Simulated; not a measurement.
All numbers below come from DFT PBE, scalar-relativistic, plane waves, PAW. Cutoff 420 eV, Γ-centred meshes of about 0.25 Å⁻¹ or finer for metals and 0.3 Å⁻¹ for insulators (2π included), Gaussian smearing. No spin polarisation.

These relaxed cells of Sc₂Ta both derive from the hcp lattice, more or less distorted, and differ in how Sc and Ta are arranged on its sites.

Cell 1.

```cif
data_structure
_symmetry_space_group_name_H-M 'P-3m1'
_symmetry_Int_Tables_number 164
_cell_length_a 3.1203
_cell_length_b 3.1203
_cell_length_c 15.4804
_cell_angle_alpha 90.000
_cell_angle_beta 90.000
_cell_angle_gamma 120.000
_cell_volume 130.53
loop_
_atom_site_label
_atom_site_type_symbol
_atom_site_symmetry_multiplicity
_atom_site_Wyckoff_symbol
_atom_site_fract_x
_atom_site_fract_y
_atom_site_fract_z
_atom_site_occupancy
Sc1 Sc 2 d 0.33333 0.66667 0.41436 1
Sc2 Sc 2 d 0.33333 0.66667 0.76479 1
Ta1 Ta 2 d 0.33333 0.66667 0.07821 1
```

Cell 2.

```cif
data_structure
_symmetry_space_group_name_H-M 'P6_3/mmc'
_symmetry_Int_Tables_number 194
_cell_length_a 3.1307
_cell_length_b 3.1307
_cell_length_c 15.3352
_cell_angle_alpha 90.000
_cell_angle_beta 90.000
_cell_angle_gamma 120.000
_cell_volume 130.17
loop_
_atom_site_label
_atom_site_type_symbol
_atom_site_symmetry_multiplicity
_atom_site_Wyckoff_symbol
_atom_site_fract_x
_atom_site_fract_y
_atom_site_fract_z
_atom_site_occupancy
Sc1 Sc 4 f 0.33333 0.66667 0.90882 1
Ta1 Ta 2 c 0.33333 0.66667 0.25000 1
```

Question: Which of the two orders is favoured, and by what margin per atom?

Answer: Cell 2 (P6_3/mmc) is lower; cell 1 (P-3m1) lies 30 meV/atom higher. Cell 2, 21.7 Å³/atom, no gap on its mesh: Sc is surrounded by 3 Ta at 3.03 Å, 6 Sc at 3.13 Å and 3 Sc at 3.33 Å; Ta has 6 Sc at 3.03 Å and 6 Ta at 3.13 Å. Cell 1, 21.8 Å³/atom, no gap on its mesh: around Sc on its first site lie 12 Sc at 3.12–3.31 Å; around Sc on its second site lie 3 Ta at 3.03 Å and 9 Sc at 3.12–3.31 Å; Ta has 9 Ta at 3.02–3.12 Å and 3 Sc at 3.03 Å. Another cell of the search lies lower still, by 47 meV/atom.

These runs have no spin–orbit coupling, which can matter for Ta. A magnetic state wasn't ruled out in cells without spin, among them P-3m1. Trial moments fell under 0.15 μB along the way in P6_3/mmc; another start might hold them. Cells relaxed within their symmetry can be saddle points. Other orderings may lie lower.

Wall times with 6 atoms in the input, where recorded: PBE single point (2 runs), 24 to 26 s each; PBE cell relaxation (3 runs), 1.7 to 2.4 min each. They ran on one thread of Intel Xeon at 2.5 GHz (Skylake/Cascade Lake). Launch command: `dft run input.yaml --threads 1 --pin off --max-ram 2560MiB --backend cpu --events-out ev --progress --plain --runs-dir out`. Each time covers all that its run computed. The hosts were shared with other jobs. The program was a development build.
